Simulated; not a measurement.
GaP, settings compared

Launch command:

```bash
dft run input.yaml --threads 1 --pin off --max-ram 2560MiB --backend cpu --events-out ev --progress --plain --runs-dir out
```

The input file (plane waves):

```yaml
crystal:
  lattice:
    - [0.0, 2.74514, 2.74514]
    - [2.74514, 0.0, 2.74514]
    - [2.74514, 2.74514, 0.0]
  atoms:
    - { symbol: Ga, position: [0.0, 0.0, 0.0] }
    - { symbol: P, position: [0.25, 0.25, 0.25] }
  symmetry: { tolerance: 0.0003 }
kpoints:
  mp_grid: { grid: [6, 6, 6], shift: [0, 0, 0] }
magnetization:
  spin_polarized: false
scf:
  occupations: { method: fermi_dirac }
hamiltonian:
  pseudopotentials: { kind: paw }
  xc: pbe
basis:
  ecutwfc: 420
output:
  forces: true
  stress: true
  eigenvalues: true
```

Origin of the cell: a known structure type with other elements, at an estimated volume, so it need not be a known compound.

The smearing width isn't typed, so it takes its default of 0.1 eV.

Output of this run (shortened):

```
SCF iter   1: F=—  HF=-4539.543916 eV  Δρ=1.41e-3  dr2=9.24e-4
SCF iter   2: F=—  HF=-4539.543190 eV  Δρ=1.13e-3  dr2=3.69e-4
SCF iter   3: F=—  HF=-4539.543028 eV  Δρ=3.90e-4  dr2=5.21e-5
SCF iter   4: F=—  HF=-4539.543073 eV  Δρ=1.44e-4  dr2=5.04e-6
SCF iter   5: F=—  HF=-4539.543072 eV  Δρ=3.01e-5  dr2=5.46e-7
SCF iter   6: F=-4539.543072 eV  HF=-4539.543072 eV  Δρ=1.66e-5  dr2=6.16e-8
SCF 1 converged in 6 iterations: F = -4539.543072 eV  dr2 = 6.16e-8
SCF converged after 6 iterations
Free energy (F): -4539.543072 eV
Harris-Foulkes:  -4539.543072 eV  (|F-HF|=1.44e-8)
Internal energy: -4539.543041 eV  (E = F + TS)
E sigma→0 (E₀):  -4539.543057 eV
Entropy (-TS):   -0.000032 eV (-0.016 meV/atom)
Fermi energy:    7.579748 eV
--- Per-component energies (eV) ---
  E_band       = -62.176743
  E_kinetic    = 185.693000
  E_local      = -2215.148302  (includes V_loc(G=0)·N_el)
  E_nonlocal   = 458.866640
  E_hartree    = 1023.182220
  E_xc         = -130.439801
  E_vxc        = -118.582470  (∫ρ·V_xc dr)
  E_paw        = -2558.562566  (= ΣΔE_a)
  E_vpaw       = -419.357153  (= ΣTr[D̂ρ^β])
  E_aug_tail   = -0.000099  (compensation charges beyond the density's cutoff)
  E_ewald      = -1303.134133
  E_smearing   = -0.000032  (= −TS)
  Σ components = -4539.543072   (vs F -4539.543072, Δ=0.00e0)
--- Forces (eV/Å), atoms counted from 1 ---
  atom   1  Ga     0.000000    -0.000000     0.000000
  atom   2  P     -0.000000     0.000000     0.000000
  max |Σ_I F_I| component: 1.11e-16 eV/Å
--- Stress (GPa, compression-positive) ---
        0.694242       0.000000       0.000000
       -0.000000       0.694242       0.000000
        0.000000       0.000000       0.694242
  P = ⅓ Tr σ = 0.6942 GPa (6.942 kbar)
```

The same input was run again with these changes:

1. `basis.ecutwfc` 420 → "58.8 Ry"
2. `accuracy` default → high
3. `scf.occupations.method` fermi_dirac → tetrahedron; `magnetization` { spin_polarized: false } → { spin_polarized: true } (starts: ferro); typed moments: Ga1 2, P2 2
4. `magnetization` { spin_polarized: false } → { spin_polarized: true } (starts: flip); `kpoints.mp_grid.shift` [0, 0, 0] → [0.5, 0.5, 0.5]; typed moments: none

| run | end | SCF iterations | P (GPa) | max force component (eV/Å) | moment (μB) | ΔE(σ→0) (meV/atom) |
| --- | --- | --- | --- | --- | --- | --- |
| base | converged | 6 | 0.69 | 0.000 | – | 0 |
| 1 | converged | 6 | 0.69 | 0.000 | – | -1.13 |
| 2 | converged | 9 | 0.69 | 0.000 | – | 0.00 |
| 3 | converged | 15 | 0.69 | 0.000 | 0.00 | -0.01 |
| 4 | converged | 9 | 0.68 | 0.000 | 0.00 | -7.99 |

Energies are compared only where functional, datasets, charge and starting cell are the same.

Run 3: a starting moment was lost; forces and stress under tetrahedra may miss the slope of the energy.
Run 4: spin is on but no moment was typed; the k mesh keeps only part of the crystal's symmetry.

Time of the base run: 0.9 s on 1 thread of Arm Neoverse V2, with other jobs on the host, peak memory 0.27 GiB, from the program's own first density.
